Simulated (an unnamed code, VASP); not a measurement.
**Two plane-wave programs on P**

```
P
1.0
     2.51233    0.00000    0.00000
    -1.25617    2.17574    0.00000
     0.00000    0.00000    4.06998
P
2
Direct
  0.33333 0.66667 0.25000
  0.66667 0.33333 0.75000
```

Alike in both runs: task relaxation of cell and atoms; functional PBE; k mesh 15 × 15 × 8; occupations fermi-dirac, width 0.05 eV; no spin polarisation.

```csv
,VASP,unnamed code
version,VASP 6.6.1,unnamed code
potentials or method,"VASP PAW PBE potentials, release 64 (P)","PAW with the unnamed code's default frozen-core files, scalar-relativistic"
plane-wave cutoff (eV),600,420
valence electrons in the cell,10,10
```

```csv
,VASP,unnamed code,unnamed code less VASP
relaxed volume (Å³/atom),14.51,14.54,+0.027
relaxed cell length with the largest relative difference (Å),2.703,2.705,+0.0021
energy change over the relaxation (meV/atom),-349,-356,-6.6
```

Caveats: the volume moved by over 15 % (VASP).

Run times:

|  | VASP | unnamed code |
| --- | --- | --- |
| wall time | not given | 8.8 s |
| run on | 1 core | 1 thread |
| processor | Intel Xeon Platinum 8488C (Sapphire Rapids) | not recorded |
| launch command | `mpirun -np 1 vasp_std > vasp.out` | `dft run input.yaml --threads 1 --pin off --max-ram 2048MiB --backend cpu --events-out ev --progress --plain --runs-dir out` |

Each time is that of a single run on a shared host, so it is rough. The unnamed code's time covers its whole relaxation, of 9 steps. The unnamed code was a development build.
